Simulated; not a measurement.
HfSSe as a Janus 2H monolayer, relaxed with r2SCAN. In-plane lattice: a = 3.605 Å, b = 3.605 Å, γ = 120.0°; thickness between the outer nuclei 3.21 Å. Hf has 3 S at 2.56 Å and 3 Se at 2.70 Å; S has 3 Hf at 2.56 Å; Se has 3 Hf at 2.70 Å.

```yaml
crystal:
  lattice:
    - [3.60462, 0.00000, 0.00000]
    - [-1.80231, 3.12169, 0.00000]
    - [0.00000, 0.00000, 31.12699]
  atoms:
    - { symbol: Hf, position: [0.33333, 0.66667, 0.29148] }
    - { symbol: S, position: [0.66667, 0.33333, 0.33959] }
    - { symbol: Se, position: [0.66667, 0.33333, 0.23634] }
```
The sheet repeats along a and b alone.

4 runs of a plane-wave code on this cell differ in the functional (and in the settings that go with it). Levels are in eV from each run's valence top; v1 is the last filled band, c1 the first empty one.

Run A, mean stress 0.0 N/m (compression positive):
```
point     v5     v3     v1    c1    c2    c3
    Γ  -1.76  -0.41  -0.02  3.64  5.07  5.07
    M  -3.27  -2.07  -0.36  1.75  5.70  5.94
    K  -3.73  -2.70  -0.53  2.73  4.39  6.47
```

Run B, mean stress -3.2 N/m (compression positive):
```
point     v5     v3     v1    c1    c2    c3
    Γ  -1.65  -0.40  -0.10  2.47  4.06  4.06
    M  -2.99  -1.87  -0.32  0.89  4.40  4.54
    K  -3.47  -2.42  -0.47  1.73  3.12  5.31
```

Run C, mean stress +0.5 N/m (compression positive):
```
point     v5     v3     v1    c1    c2    c3
    Γ  -1.63  -0.37  -0.08  2.61  4.14  4.14
    M  -2.96  -1.86  -0.31  1.00  4.54  4.71
    K  -3.42  -2.42  -0.46  1.84  3.29  5.42
```

Run D, mean stress +0.1 N/m (compression positive):
```
point     v5     v3     v1    c1    c2    c3
    Γ  -1.79  -0.43  -0.01  4.37  5.79  5.79
    M  -3.32  -2.10  -0.37  2.44  6.44  6.68
    K  -3.79  -2.73  -0.55  3.46  5.12  7.20
```

Q: Match the runs to LDA, PBE, HSE06, PBE0.

A: A is HSE06, B is LDA, C is PBE, D is PBE0. In order of the gap: LDA 0.86, PBE 0.97, HSE06 1.75, PBE0 2.44 eV.

(Calculated; spin-unpolarised; the phase may be known or hypothetical.)

No spin-orbit coupling is included; it can move band edges with weight on the heavy atoms by tenths of an eV.

The program warns that its thresholds are loose for a hybrid's stress.

The meshes of the hybrids are coarse, so their gaps aren't converged to the digits shown.

Wall time of the runs with 3 atoms in the input: LDA single point, 8 s on 2 threads; PBE band structure, 11 s on 2 threads; PBE relaxation, 66 s on one NVIDIA H100 GPU, with 2 threads; r2SCAN relaxation, 69 s on one NVIDIA H100 GPU, with 2 threads; PBE0 single point, 97 s on one NVIDIA H100 GPU, with 2 threads; HSE06 single point, 1.8 min on one NVIDIA H100 GPU, with 2 threads. They ran on 2 threads of AMD EPYC 7R13 (Zen 3), plus one NVIDIA H100 GPU for 4 of the runs. The times give a sense of scale, and aren't a controlled comparison. The hosts were shared with other jobs. The program was a development build.
